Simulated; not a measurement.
What a trial cell of KGe relaxes into

Level of theory: DFT PBE, scalar-relativistic, plane waves, PAW. Cutoff 420 eV, Γ-centred k mesh, Gaussian smearing, no spin polarisation in the final step.

This is the end of a relaxation of cell and atoms.

```
K Ge
1.0
     3.95234    0.00000    0.00000
     0.00000    3.95234    0.00000
     0.00000    0.00000    3.95234
K Ge
1 1
Direct
  0.50000 0.50000 0.50000
  0.00000 0.00000 0.00000
```

The zero of energy is the elements' standard structures at the same level; no fitted shifts are applied.

**Question.** What space group does it have?

**Answer.** Pm-3m (No. 221). Conventional cell: a = 3.952 Å. Around K lie 8 Ge at 3.42 Å and 6 K at 3.95 Å; around Ge lie 8 K at 3.42 Å and 6 Ge at 3.95 Å.

**Question.** How far does it lie from the elements in energy?

**Answer.** 0.37 eV/atom.

**Question.** Is it a metal?

**Answer.** Yes, bands cross the Fermi level on the 14×14×14 mesh.

The final run used a 14×14×14 mesh on its 2-atom cell and 0.10 eV smearing. For metals, differences of a few meV/atom aren't resolved. The cell came from a trial start, so KGe may not exist in this structure.

Cost: 4 runs of about 3.7 core-minutes in all, on Arm Neoverse V1 (shared hosts).